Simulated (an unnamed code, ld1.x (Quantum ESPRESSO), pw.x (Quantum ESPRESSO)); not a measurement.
# thallium: does the TM potential hold in the solid?

| Quantity | Value |
| --- | --- |
| Element | Tl |
| Generator | ld1.x (Quantum ESPRESSO) 7.5 |
| Type | norm-conserving Troullier–Martins (Kleinman–Bylander form) |
| Functional | PBE |
| Relativity | scalar-relativistic |
| Frozen core | [Xe] 4f14 |
| Valence charge | 13 |
| Reference configuration | 5d10 6s2 6p1 |
| Partial waves | 6s (bound): rc 1.80 bohr; 5d (bound): rc 1.30 bohr; 6p (bound): rc 3.05 bohr |
| Local potential | the p channel |
| Core correction | Bessel-smoothed model core inside 1.20 bohr |

Crystal test: bcc Tl in pw.x 7.5, no spin, 12³ k-points, Fermi–Dirac smearing 0.01 Ry, cutoffs 120/480 Ry. The reference is all-electron LAPW (unnamed code) with the same functional, mesh and smearing; V0 and B0 come from Birch–Murnaghan fits to the pressures at five volumes. Errors are pseudo minus all-electron; Δ is the rms difference of the E(V) curves that follow from these fits, minima aligned, over ±6 % about the mean V0. Mesh and smearing are coarse, so the numbers serve the comparison and aren't converged zero-temperature values; the lattice is a test structure that the element need not adopt.

| V (Å³/atom) | P all-electron (GPa) | P pseudo (GPa) |
| --- | --- | --- |
| 30.188 | 1.25 | 2.13 |
| 30.983 | 0.46 | 1.24 |
| 31.777 | -0.21 | 0.48 |
| 32.571 | -0.78 | -0.17 |
| 33.366 | -1.26 | -0.72 |

All-electron: a0 = 3.980 Å (V0 = 31.52 Å³/atom), B0 = 25.8 GPa.

Pseudopotential: mean pressure error (GPa): +0.70; a0 (Å): 4.015; a0 error (%): +0.87; B0 error (%): -1.2; Δ (meV/atom): 4.7. This is a poor potential for the solid.

Question: At the middle volume, how do free energy and pressure move when the wave cutoff is lowered (ecutrho kept at four times it)?

Answer:

```tsv
cutoff (Ry)	shift of F (meV/atom)	shift of P (GPa)
54	+298.1	-0.06
72	+145.4	-2.77
96	+7.0	-0.37
```

The run at the middle volume (72 k-points, 6 iterations) took about 44 s on one core of a shared host (Neoverse-V1, 64 threads, 503 GiB, load 31).
